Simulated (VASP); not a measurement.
# TiO₂: relaxation of the cell

TiO₂, Pnma (no. 62), 12 atoms in the cell. AM05; PAW potentials Ti_sv_GW, O_GW (PBE set).

What the run is for: choice of potentials; Relaxation passes: 2.

## Input

INCAR.step1:
```
ALGO     = Normal         # electronic algorithm
EDIFF    = 1E-7           # SCF threshold, eV
EDIFFG   = -0.005         # ionic threshold
EFERMI   = MIDGAP       
ENCUT    = 630            # plane-wave cutoff, eV
GGA      = AM             # functional
GGA_COMPAT= F            
IBRION   = 2              # ionic algorithm
ISIF     = 3              # what is computed and relaxed
ISMEAR   = 0              # smearing method
KPAR     = 8            
LASPH    = T              # aspherical terms in the spheres
LCHARG   = F              # write CHGCAR
LREAL    = F              # projectors in reciprocal space
LWAVE    = F              # write WAVECAR
NELM     = 120            # most SCF steps
NELMIN   = 4            
NSW      = 60             # ionic steps
PREC     = Accurate       # precision mode
SIGMA    = 0.03           # smearing width, eV
```

INCAR.step3, as INCAR.step1 but for:
```
- EDIFFG = -0.005
- IBRION = 2
- ISIF = 3
- NELMIN = 4
- NSW = 60
+ ISIF = 2
```

KPOINTS:
```
k-points
0
Gamma
  3 8 5
```

POSCAR.step1:
```
TiO2
1.0
    9.4590000000      0.0000000000      0.0000000000
    0.0000000000      2.9585000000      0.0000000000
    0.0000000000      0.0000000000      4.9022000000
Ti O
4 8
Direct
    0.6369000000      0.2500000000      0.5646300000
    0.3631000000      0.7500000000      0.4353700000
    0.8631000000      0.7500000000      0.0646300000
    0.1369000000      0.2500000000      0.9353700000
    0.4724000000      0.2500000000      0.2916000000
    0.5276000000      0.7500000000      0.7084000000
    0.0276000000      0.7500000000      0.7916000000
    0.9724000000      0.2500000000      0.2084000000
    0.7663000000      0.2500000000      0.8635000000
    0.2337000000      0.7500000000      0.1365000000
    0.7337000000      0.7500000000      0.3635000000
    0.2663000000      0.2500000000      0.6365000000
```

Commands (each step's output is kept before the next begins):
```
cat potpaw_PBE.64/Ti_sv_GW/POTCAR potpaw_PBE.64/O_GW/POTCAR > POTCAR
cp INCAR.step1 INCAR
cp POSCAR.step1 POSCAR
mpirun -np 8 vasp_std > vasp.out
cp CONTCAR POSCAR
mpirun -np 8 vasp_std > vasp.out
cp CONTCAR POSCAR
cp INCAR.step3 INCAR
mpirun -np 8 vasp_std > vasp.out
```

## Result

- Volume (A^3): 135.948
- Pressure left (GPa): 0.02
- Ionic steps: 25
- SCF steps in all: 250

Ionic steps (each pass sets up its plane waves anew for its first cell):

| Pass | Step | Energy (eV) | Largest force (eV/A) | Volume (A^3/atom) | Pressure (GPa) | SCF steps |
|---|---|---|---|---|---|---|
| 1 | 1 | -118.35489 | 0.6977 | 11.4321 | -4.92 | 20 |
| 1 | 2 | -118.25894 | 0.8076 | 10.8614 | 9.62 | 13 |
| 1 | 3 | -118.42337 | 0.1455 | 11.2017 | 0.38 | 12 |
| 1 | 4 | -118.42337 | 0.1461 | 11.1971 | 0.49 | 8 |
| 1 | 5 | -118.43103 | 0.1045 | 11.2261 | 0.40 | 10 |
| 1 | 6 | -118.43458 | 0.0950 | 11.2633 | 0.29 | 10 |
| 1 | 7 | -118.43975 | 0.0810 | 11.3167 | -0.15 | 10 |
| 1 | 8 | -118.44049 | 0.1292 | 11.3430 | -0.35 | 9 |
| 1 | 9 | -118.44322 | 0.0339 | 11.3376 | 0.14 | 12 |
| 1 | 10 | -118.44322 | 0.0329 | 11.3379 | 0.11 | 7 |
| 1 | 16 | -118.44378 | 0.0089 | 11.3407 | 0.00 | 8 |
| 1 | 17 | -118.44380 | 0.0130 | 11.3390 | 0.02 | 7 |
| 1 | 18 | -118.44380 | 0.0157 | 11.3383 | 0.02 | 5 |
| 1 | 19 | -118.44385 | 0.0078 | 11.3385 | -0.01 | 9 |
| 1 | 20 | -118.44386 | 0.0076 | 11.3386 | -0.02 | 7 |
| 1 | 21 | -118.44387 | 0.0119 | 11.3387 | -0.04 | 7 |
| 1 | 22 | -118.44387 | 0.0083 | 11.3386 | -0.03 | 7 |
| 1 | 23 | -118.44391 | 0.0071 | 11.3352 | -0.01 | 7 |
| 1 | 24 | -118.44396 | 0.0049 | 11.3290 | 0.03 | 9 |
| 2 | 25 | -118.43889 | 0.0048 | 11.3290 | 0.02 | 19 |

The volume after each pass is 11.3290, 11.3290 A^3/atom.

VASP 6.6.1 took 1075 s on 8 cores (Intel Xeon 6975P-C (Granite Rapids)), a shared host.
